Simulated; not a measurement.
Below is a relaxed structure of Zr₃Si₂. The cell was found from a structure generator's guess, not taken from experiment.

The calculation used an electronic-structure code, DFT PBE, scalar-relativistic, plane waves, PAW. Cutoff 420 eV, Γ-centred mesh, Gaussian smearing, no spin polarisation.

```yaml
crystal:
  lattice:
    - [-1.62520, 1.62520, 9.16079]
    - [1.62520, -1.62520, 9.16079]
    - [1.62520, 1.62520, -9.16079]
  atoms:
    - { symbol: Zr, position: [0.50000, 0.50000, 0.00000] }
    - { symbol: Zr, position: [0.12437, 0.12437, 0.00000] }
    - { symbol: Zr, position: [0.87563, 0.87563, 0.00000] }
    - { symbol: Si, position: [0.71934, 0.71934, 0.00000] }
    - { symbol: Si, position: [0.28066, 0.28066, 0.00000] }
```

Energies over the elements count from the elements' standard structures at the same level, with no fitted energy shifts.

Q: What space group does it have?

A: I4/mmm (No. 139). Conventional cell: a = 3.250 Å, c = 18.322 Å. Zr on a site of symmetry 4/mmm is surrounded by 12 Zr at 3.24–3.25 Å; Zr on a site of symmetry 4mm is surrounded by 5 Si at 2.86–2.88 Å and 8 Zr at 3.24–3.25 Å; around Si lie 4 Si at 2.56 Å, 5 Zr at 2.86–2.88 Å and 4 Si at 3.25 Å.

Q: How far does it lie from the elements in energy?

A: −0.21 eV/atom.

Q: Is it a metal?

A: Yes, bands cross the Fermi level on the 12×12×12 mesh.

The last run used a 12×12×12 mesh for its 5-atom cell and Gaussian smearing of 0.10 eV. This cell was reached by moving the atoms of another relaxed cell at random and relaxing again, last within the group found; it had no such test of its own. Another cell of Zr3Si2 relaxed alike, in P-3m1, lies 260 meV/atom lower, so this cell isn't the stable form at this level.

Wall times with 5 to 10 atoms in the input, where recorded: PBE single point (2 runs), 45 to 68 s each; PBE cell relaxation (3 runs), 4 to 10 min each. They ran on one thread of Intel Xeon at 2.5 GHz (Skylake/Cascade Lake). Launch command: `dft run input.yaml --threads 1 --pin off --max-ram 2560MiB --backend cpu --events-out ev --progress --plain --runs-dir out`. Each time covers all that its run computed. The hosts were shared with other jobs. The program was a development build.
